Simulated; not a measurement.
Theory: DFT PBE+D3(BJ), scalar-relativistic, plane waves, PAW. Settings: cutoff 420 eV, Γ-centred meshes spaced at most about 0.3 Å⁻¹, and about 0.25 Å⁻¹ or finer for metals (2π included), Gaussian smearing. No spin polarisation in the final relaxations.

These are static total energies at zero pressure. Both are relaxed sheets, periodic along a and b.

Two forms of SiO₂ were relaxed alike.

A.

```yaml
crystal:
  periodic: [true, true, false]
  lattice:
    - [3.33451, 0.00000, 0.00000]
    - [0.00000, 3.33451, 0.00000]
    - [0.00000, 0.00000, 30.71634]
  atoms:
    - { symbol: Si, position: [0.00000, 0.00000, 0.23037] }
    - { symbol: Si, position: [0.00000, 0.00000, 0.35588] }
    - { symbol: O, position: [0.00000, 0.50000, 0.23025] }
    - { symbol: O, position: [0.50000, 0.00000, 0.23025] }
    - { symbol: O, position: [0.00000, 0.50000, 0.35600] }
    - { symbol: O, position: [0.50000, 0.00000, 0.35600] }
```

B.

```yaml
crystal:
  periodic: [true, true, false]
  lattice:
    - [3.33527, 0.00000, 0.00000]
    - [0.00000, 3.33527, 0.00000]
    - [0.00000, 0.00000, 29.98134]
  atoms:
    - { symbol: Si, position: [0.00000, 0.00000, 0.25033] }
    - { symbol: Si, position: [0.50000, 0.50000, 0.35004] }
    - { symbol: O, position: [0.00000, 0.50000, 0.24958] }
    - { symbol: O, position: [0.50000, 0.00000, 0.24958] }
    - { symbol: O, position: [0.50000, 0.00000, 0.35079] }
    - { symbol: O, position: [0.00000, 0.50000, 0.35079] }
```

Question: Which form is favoured at zero pressure, and by what margin per atom?

Answer: B is lower, by 37 meV/atom. A has layer group p4/mmm (No. 61), 1.9 Å²/atom and no gap on its mesh; B has layer group p4/nmm (No. 64), 1.9 Å²/atom and no gap. In A, Si at height 0.00 Å has 4 O at 1.67 Å; O at height 0.00 Å has 2 Si at 1.67 Å. In B, Si at height 0.02 Å has 4 O at 1.67 Å; O at height 0.00 Å has 2 Si at 1.67 Å. Both come from invented guesses. A third cell relaxed alike, in p-3m1, lies 0.82 eV/atom below the lower of the two.

The zero gap of p4/nmm may come from the functional, which often closes small gaps, or the cell may be a true semimetal. Cells relaxed within their symmetry can be saddle points.

Timing: 3 of the runs behind this (PBE+D3(BJ) cell relaxation; inputs of 6 atoms) needed 40 to 65 s of wall time each, on one thread of Intel Xeon 6975P-C (Granite Rapids). Launch command: `dft run input.yaml --threads 1 --pin off --max-ram 2560MiB --backend cpu --events-out ev --progress --plain --runs-dir out`. The hosts were shared, so the times are rough. The program was a development build.
